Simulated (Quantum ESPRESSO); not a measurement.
# Simulated XPS, UPS and emission spectra of KZnF3, part 4 of 21

Wanted: projected DOS of KZnF3, weighted into photoemission and X-ray emission spectra, at several levels of theory.

Quantum ESPRESSO 7.5; DFT, PBE, plane waves, ultrasoft GBRV pseudopotentials, scalar-relativistic (the session's first sound run).

So far, pressure (GPa): step 2 (the base run: self-consistent run) 3.95.

## (5) The base run: bands

The bands are solved at chosen points on the fixed potential.

bands.in

```
&control
  calculation = 'bands'
  prefix = 'pes'
  outdir = './tmp'
  pseudo_dir = './pp'
  verbosity = 'high'
/
&system
  ibrav = 0
  nat = 5
  ntyp = 3
  ecutwfc = 40.0
  ecutrho = 200.0
  occupations = 'smearing'
  nbnd = 39
  smearing = 'fd'
  degauss = 0.00147
/
&electrons
  conv_thr = 3e-08
  mixing_beta = 0.5
  electron_maxstep = 120
  diago_full_acc = .true.
/
ATOMIC_SPECIES
Zn 65.3800 zn_pbe_v1.uspp.F.UPF
K 39.0983 k_pbe_v1.4.uspp.F.UPF
F 18.9984 f_pbe_v1.4.uspp.F.UPF
CELL_PARAMETERS angstrom
 4.050000000 0.000000000 0.000000000
 0.000000000 4.050000000 0.000000000
 0.000000000 0.000000000 4.050000000
ATOMIC_POSITIONS crystal
Zn 0.500000000 0.500000000 0.500000000
K 0.000000000 0.000000000 0.000000000
F 0.500000000 0.000000000 0.500000000
F 0.000000000 0.500000000 0.500000000
F 0.500000000 0.500000000 0.000000000
K_POINTS crystal
92
 0.00000000 0.00000000 0.00000000 1
 0.00000000 0.03333333 0.00000000 1
 0.00000000 0.06666667 0.00000000 1
 0.00000000 0.10000000 0.00000000 1
 0.00000000 0.13333333 0.00000000 1
 0.00000000 0.16666667 0.00000000 1
 ! [... 84 more points ...]
 0.50000000 0.50000000 0.03333333 1
 0.50000000 0.50000000 0.00000000 1
```

Command:

```bash
OMP_NUM_THREADS=1 mpirun -n 4 pw.x -nk 4 -in bands.in > bands.out
```

The log of the run:

```text
[banner, memory and clock lines left out]
Program PWSCF v.7.5 starts

          URL

     Atomic positions and unit cell read from directory:
     ./tmp/pes.save/

     Message from routine setup:
     using ibrav=0 with symmetry is DISCOURAGED, use correct ibrav instead

     G-vector sticks info

     bravais-lattice index     =            0
     lattice parameter (alat)  =       7.6534  a.u.
     unit-cell volume          =     448.2927 (a.u.)^3
     number of atoms/cell      =            5
     number of atomic types    =            3
     number of electrons       =        50.00
     number of Kohn-Sham states=           39
     kinetic-energy cutoff     =      40.0000  Ry
     charge density cutoff     =     200.0000  Ry
     Exchange-correlation=  SLA  PW   PBX  PBC
                           (   1   4   3   4   0   0   0)

     celldm(1)=   7.653391  celldm(2)=   0.000000  celldm(3)=   0.000000
     celldm(4)=   0.000000  celldm(5)=   0.000000  celldm(6)=   0.000000

     crystal axes: (cart. coord. in units of alat)
               a(1) = (   1.000000   0.000000   0.000000 )
               a(2) = (   0.000000   1.000000   0.000000 )
               a(3) = (   0.000000   0.000000   1.000000 )

     reciprocal axes: (cart. coord. in units 2 pi/alat)
               b(1) = (  1.000000  0.000000  0.000000 )
               b(2) = (  0.000000  1.000000  0.000000 )
               b(3) = (  0.000000  0.000000  1.000000 )

     PseudoPot. # 1 for Zn read from file:
     ./pp/zn_pbe_v1.uspp.F.UPF
     Pseudo is Ultrasoft, Zval = 20.0
     Generated by new atomic code, or converted to UPF format
     Using radial grid of  943 points,  6 beta functions with:
                l(1) =   0
                l(2) =   0
                l(3) =   1
                l(4) =   1
                l(5) =   2
                l(6) =   2
     Q(r) pseudized with  8 coefficients,  rinner =    1.100   1.100   1.100
                                                       1.100   1.100

     PseudoPot. # 2 for K  read from file:
     ./pp/k_pbe_v1.4.uspp.F.UPF
     Pseudo is Ultrasoft + core correction, Zval =  9.0
     Generated by new atomic code, or converted to UPF format
     Using radial grid of  841 points,  6 beta functions with:
                l(1) =   0
                l(2) =   0
                l(3) =   1
                l(4) =   1
                l(5) =   2
                l(6) =   2
     Q(r) pseudized with  6 coefficients,  rinner =    1.500   1.500   1.500
                                                       1.500   1.500

     PseudoPot. # 3 for F  read from file:
     ./pp/f_pbe_v1.4.uspp.F.UPF
     Pseudo is Ultrasoft, Zval =  7.0
     Generated by new atomic code, or converted to UPF format
     Using radial grid of  799 points,  4 beta functions with:
                l(1) =   0
                l(2) =   0
                l(3) =   1
                l(4) =   1
     Q(r) pseudized with  8 coefficients,  rinner =    0.950   0.950   0.950

     atomic species   valence    mass     pseudopotential
     Zn               20.00    65.38000     Zn( 1.00)
     K                 9.00    39.09830     K ( 1.00)
     F                 7.00    18.99840     F ( 1.00)

     48 Sym. Ops., with inversion, found

                                    s                        frac. trans.

      isym =  1     identity

 cryst.   s( 1) = (     1          0          0      )
                  (     0          1          0      )
                  (     0          0          1      )

 cart.    s( 1) = (  1.0000000  0.0000000  0.0000000 )
                  (  0.0000000  1.0000000  0.0000000 )
                  (  0.0000000  0.0000000  1.0000000 )

      isym =  2     180 deg rotation - cart. axis [0,0,1]

 cryst.   s( 2) = (    -1          0          0      )
                  (     0         -1          0      )
                  (     0          0          1      )

 cart.    s( 2) = ( -1.0000000  0.0000000  0.0000000 )
                  (  0.0000000 -1.0000000  0.0000000 )
                  (  0.0000000  0.0000000  1.0000000 )

      isym =  3     180 deg rotation - cart. axis [0,1,0]

 cryst.   s( 3) = (    -1          0          0      )
                  (     0          1          0      )
                  (     0          0         -1      )

 cart.    s( 3) = ( -1.0000000  0.0000000  0.0000000 )
                  (  0.0000000  1.0000000  0.0000000 )
                  (  0.0000000  0.0000000 -1.0000000 )

      isym =  4     180 deg rotation - cart. axis [1,0,0]

 cryst.   s( 4) = (     1          0          0      )
                  (     0         -1          0      )
                  (     0          0         -1      )

 cart.    s( 4) = (  1.0000000  0.0000000  0.0000000 )
                  (  0.0000000 -1.0000000  0.0000000 )
                  (  0.0000000  0.0000000 -1.0000000 )

      isym =  5     180 deg rotation - cart. axis [1,1,0]

 cryst.   s( 5) = (     0          1          0      )
[...]
cart.    s( 5) = (  0.0000000  1.0000000  0.0000000 )
[...]
isym =  6     180 deg rotation - cart. axis [1,-1,0]

 cryst.   s( 6) = (     0         -1          0      )
[...]
cart.    s( 6) = (  0.0000000 -1.0000000  0.0000000 )
[...]
isym =  7      90 deg rotation - cart. axis [0,0,-1]

 cryst.   s( 7) = (     0         -1          0      )
[...]
cart.    s( 7) = (  0.0000000  1.0000000  0.0000000 )
[...]
isym =  8      90 deg rotation - cart. axis [0,0,1]

 cryst.   s( 8) = (     0          1          0      )
[...]
cart.    s( 8) = (  0.0000000 -1.0000000  0.0000000 )
[...]
isym =  9     180 deg rotation - cart. axis [1,0,1]

 cryst.   s( 9) = (     0          0          1      )
[...]
cart.    s( 9) = (  0.0000000  0.0000000  1.0000000 )
[...]
isym = 10     180 deg rotation - cart. axis [-1,0,1]

 cryst.   s(10) = (     0          0         -1      )
[...]
cart.    s(10) = (  0.0000000  0.0000000 -1.0000000 )
[...]
isym = 11      90 deg rotation - cart. axis [0,1,0]

 cryst.   s(11) = (     0          0         -1      )
[...]
cart.    s(11) = (  0.0000000  0.0000000  1.0000000 )
[...]
isym = 12      90 deg rotation - cart. axis [0,-1,0]

 cryst.   s(12) = (     0          0          1      )
[...]
cart.    s(12) = (  0.0000000  0.0000000 -1.0000000 )
[...]
isym = 13     180 deg rotation - cart. axis [0,1,1]

[...]
k(   90) = (   0.5000000   0.5000000   0.0666667), wk =   0.0217391
        k(   91) = (   0.5000000   0.5000000   0.0333333), wk =   0.0217391
        k(   92) = (   0.5000000   0.5000000   0.0000000), wk =   0.0217391

     Dense  grid:    21367 G-vectors     FFT dimensions: (  36,  36,  36)

     Smooth grid:    15419 G-vectors     FFT dimensions: (  32,  32,  32)

     Dynamical RAM for                 wfc:       1.14 MB

     Dynamical RAM for     wfc (w. buffer):       1.14 MB

     Dynamical RAM for           str. fact:       0.98 MB

     Dynamical RAM for           local pot:       0.00 MB

     Dynamical RAM for          nlocal pot:       1.75 MB

     Dynamical RAM for                qrad:       3.41 MB

     Dynamical RAM for          rho,v,vnew:       2.05 MB

     Dynamical RAM for           G-vectors:       1.34 MB

     Dynamical RAM for          h,s,v(r/c):       0.28 MB

     Dynamical RAM for          <psi|beta>:       0.04 MB

     Dynamical RAM for                 psi:       2.28 MB

     Dynamical RAM for                hpsi:       2.28 MB

     Dynamical RAM for                spsi:       2.28 MB

     Dynamical RAM for      wfcinit/wfcrot:       2.31 MB

     Dynamical RAM for           addusdens:      15.65 MB

     The potential is recalculated from file :
     ./tmp/pes.save/charge-density

     Starting wfcs are   33 randomized atomic wfcs +    6 random wfcs

     Band Structure Calculation
     Davidson diagonalization with overlap

     Computing kpt #:     1  of    23 on this pool

     Computing kpt #:     2  of    23 on this pool

     Computing kpt #:     3  of    23 on this pool

     Computing kpt #:     4  of    23 on this pool

     Computing kpt #:     5  of    23 on this pool

     Computing kpt #:     6  of    23 on this pool

     Computing kpt #:     7  of    23 on this pool

     Computing kpt #:     8  of    23 on this pool

     Computing kpt #:     9  of    23 on this pool

     Computing kpt #:    10  of    23 on this pool

     Computing kpt #:    11  of    23 on this pool

     Computing kpt #:    12  of    23 on this pool

     Computing kpt #:    13  of    23 on this pool

     Computing kpt #:    14  of    23 on this pool

     Computing kpt #:    15  of    23 on this pool

     Computing kpt #:    16  of    23 on this pool

     Computing kpt #:    17  of    23 on this pool

     Computing kpt #:    18  of    23 on this pool

     Computing kpt #:    19  of    23 on this pool

     Computing kpt #:    20  of    23 on this pool

     Computing kpt #:    21  of    23 on this pool

     Computing kpt #:    22  of    23 on this pool

     Computing kpt #:    23  of    23 on this pool

     ethr =  6.00E-11,  avg # of iterations = 45.1

     End of band structure calculation

          k = 0.0000 0.0000 0.0000 (  1935 PWs)   bands (ev):

  -117.5276 -71.7450 -71.7450 -71.7450 -22.2512 -16.7621 -16.1338 -16.1338
    -5.7301  -5.7301  -5.7301   0.7000   0.7000   0.7000   1.3620   1.3620
     1.3620   1.6914   1.6914   2.7767   2.7767   2.7767   2.9848   2.9848
     2.9848   8.6574  13.5579  13.5579  14.2653  15.8608  15.8608  15.8608
    18.9960  18.9960  18.9960  24.1148  24.1148  24.1148  24.7722

          k = 0.0000 0.0333 0.0000 (  1927 PWs)   bands (ev):

  -117.5276 -71.7450 -71.7450 -71.7450 -22.2510 -16.7608 -16.1351 -16.1337
    -5.7296  -5.7296  -5.7296   0.6688   0.7005   0.7005   1.3582   1.3582
     1.3621   1.6914   1.7140   2.7743   2.7786   2.7786   2.9827   2.9851
     2.9851   8.6802  13.5674  13.5689  14.2748  15.8616  15.8616  15.8638
    18.9855  19.0041  19.0041  24.0608  24.0608  24.0894  24.7187

          k = 0.0000 0.0667 0.0000 (  1907 PWs)   bands (ev):

  -117.5276 -71.7450 -71.7450 -71.7450 -22.2503 -16.7567 -16.1388 -16.1335
    -5.7292  -5.7277  -5.7277   0.5845   0.7019   0.7019   1.3468   1.3468
     1.3622   1.6914   1.7723   2.7672   2.7839   2.7839   2.9771   2.9865
     2.9865   8.7479  13.5959  13.6004  14.3039  15.8639  15.8639  15.8728
    18.9548  19.0285  19.0285  23.9133  23.9133  24.0159  24.5636

          k = 0.0000 0.1000 0.0000 (  1903 PWs)   bands (ev):

  -117.5276 -71.7450 -71.7450 -71.7450 -22.2491 -16.7500 -16.1450 -16.1331
    -5.7289  -5.7253  -5.7253   0.4657   0.7042   0.7042   1.3284   1.3284
     1.3624   1.6914   1.8470   2.7558   2.7917   2.7917   2.9702   2.9890
     2.9890   8.8585  13.6420  13.6475  14.3550  15.8674  15.8674  15.8873
    18.9057  19.0690  19.0690  23.7015  23.7015  23.9007  24.3232

          k = 0.0000 0.1333 0.0000 (  1903 PWs)   bands (ev):

[...]
18.8412  19.1256  19.1256  23.4529  23.4529  23.7537  24.0164

          k = 0.0000 0.1667 0.0000 (  1903 PWs)   bands (ev):

[...]
18.7651  19.1978  19.1978  23.1861  23.1861  23.5856  23.6622

          k = 0.0000 0.2000 0.0000 (  1915 PWs)   bands (ev):

[...]
18.6814  19.2855  19.2855  22.9119  22.9119  23.2769  23.4058

          k = 0.0000 0.2333 0.0000 (  1923 PWs)   bands (ev):

[...]
18.5931  19.3881  19.3881  22.6372  22.6372  22.8764  23.2233

          k = 0.0000 0.2667 0.0000 (  1923 PWs)   bands (ev):

[...]
18.5014  19.5055  19.5055  22.3659  22.3659  22.4757  23.0458

          k = 0.0000 0.3000 0.0000 (  1924 PWs)   bands (ev):

[...]
18.4041  19.6367  19.6367  22.0899  22.1006  22.1006  22.8796

          k = 0.0000 0.3333 0.0000 (  1924 PWs)   bands (ev):

[...]
18.2945  19.7814  19.7814  21.7349  21.8425  21.8425  22.7299

          k = 0.0000 0.3667 0.0000 (  1928 PWs)   bands (ev):

[...]
18.1623  19.9388  19.9388  21.4266  21.5925  21.5925  22.6013

          k = 0.0000 0.4000 0.0000 (  1912 PWs)   bands (ev):

[...]
17.9968  20.1083  20.1083  21.1797  21.3517  21.3517  22.4973

          k = 0.0000 0.4333 0.0000 (  1916 PWs)   bands (ev):

[...]
17.7898  20.2892  20.2892  21.0028  21.1199  21.1199  22.4210

          k = 0.0000 0.4667 0.0000 (  1912 PWs)   bands (ev):

[...]
17.5460  20.4806  20.4806  20.8981  20.8981  20.8983  22.3744

          k = 0.0000 0.5000 0.0000 (  1936 PWs)   bands (ev):

[...]
17.3477  20.6619  20.6619  20.7065  20.7065  20.8639  22.3587

[...]
17.3719  17.7089  18.4035  20.0986  20.2129  21.7059  25.1503

          k = 0.4000 0.4000 0.0000 (  1933 PWs)   bands (ev):

[...]
17.2843  18.0113  18.5716  20.2375  20.5016  21.5531  25.0806

          k = 0.3667 0.3667 0.0000 (  1917 PWs)   bands (ev):

[...]
17.2447  18.4575  18.7872  20.3597  20.8530  21.3765  24.9617

          k = 0.3333 0.3333 0.0000 (  1915 PWs)   bands (ev):

[...]
17.2859  18.9896  19.0298  20.4245  21.2074  21.2457  24.6503

          k = 0.3000 0.3000 0.0000 (  1911 PWs)   bands (ev):

[...]
17.4128  19.2646  19.5624  20.4126  21.0900  21.6649  24.4336

          k = 0.2667 0.2667 0.0000 (  1913 PWs)   bands (ev):

[...]
17.6066  19.4357  20.0500  20.4240  21.0880  22.0995  24.3228

          k = 0.2333 0.2333 0.0000 (  1909 PWs)   bands (ev):

[...]
1.2977   1.9852   2.3541   2.5535   2.7422   2.9078   2.9238   3.0087
     3.6947  10.4159  14.1573  14.4502  15.1059  15.8171  15.9817  16.0450
    17.8407  19.4918  20.0129  20.9054  21.2572  22.5401  24.3034

          k = 0.2000 0.2000 0.0000 (  1917 PWs)   bands (ev):

  -117.5276 -71.7450 -71.7450 -71.7450 -22.2368 -16.6686 -16.1917 -16.1531
    -5.7511  -5.7030  -5.6994  -0.0117   0.0971   0.7365   0.9834   1.1794
     1.3143   1.9370   2.2781   2.6053   2.7444   2.8705   2.8812   3.0039
     3.5154  10.0192  14.0551  14.2466  14.9072  15.8355  15.9515  16.0045
    18.0899  19.4443  19.8059  21.5226  21.5885  22.9775  24.3471

          k = 0.1667 0.1667 0.0000 (  1909 PWs)   bands (ev):

  -117.5276 -71.7450 -71.7450 -71.7450 -22.2406 -16.6962 -16.1758 -16.1470
    -5.7448  -5.7075  -5.7050   0.1590   0.2197   0.7246   1.0972   1.2271
[... further rows ...]
```

Run time: 28 s. Hardware: 4 MPI ranks of Arm Neoverse V1, shared host; 1.9 min of CPU time.

This step gave:

```yaml
gap_on_the_path: 3.853 eV
least_direct_gap_on_the_path: 5.673 eV
valence_top_on_path: 0.0012 eV
```

Electronic bands along the path, in eV, zero at the valence-band maximum; v1 is the highest filled band, c1 the lowest empty one:

```tsv
point	v4	v3	v2	v1	c1
Γ	-2.03	-1.82	-1.82	-1.82	3.85
0.47 of the way	-1.98	-1.80	-1.78	-1.78	4.85
X	-1.99	-1.68	-1.68	-1.59	6.62
0.47 of the way	-1.89	-1.73	-1.64	-0.71	7.12
M	-1.77	-1.77	-1.47	0.00	8.10
0.47 of the way	-1.87	-1.81	-1.79	-0.92	6.03
Γ	-2.03	-1.82	-1.82	-1.82	3.85
0.47 of the way	-1.99	-1.78	-1.14	-1.14	6.20
R	-1.45	-1.45	0.00	0.00	8.48
0.53 of the way	-1.72	-1.61	-1.22	-0.58	7.47
X	-1.99	-1.68	-1.68	-1.59	6.62
jump to R	-1.45	-1.45	0.00	0.00	8.48
0.53 of the way	-1.69	-1.46	-1.05	0.00	8.24
M	-1.77	-1.77	-1.47	0.00	8.10
```

At this level the gap is 3.85 eV on the path.

The path shows an indirect gap of 3.85 eV (valence top at R, conduction bottom at Γ). The least direct gap is 5.67 eV.

(Part 4 of 21 ends here.)

[Logs are printed without paths, hosts, clocks, repeated set-up lines and the standing remarks that a program may print on its own settings, such as how far it seeks lower states.]

[Hosts, paths, dates, database ids (printed as entryN), source tags and the programs' standing remarks are cut or masked in the printed files.]

[Maps of the electrostatic potential energy from the unnamed code leave out the sawtooth potential of an applied field or a dipole correction, so their vacuum need not be flat; work functions include it.]

[Peak lists hold at most the 14 tallest peaks of each spectrum; further lines can be left out.]
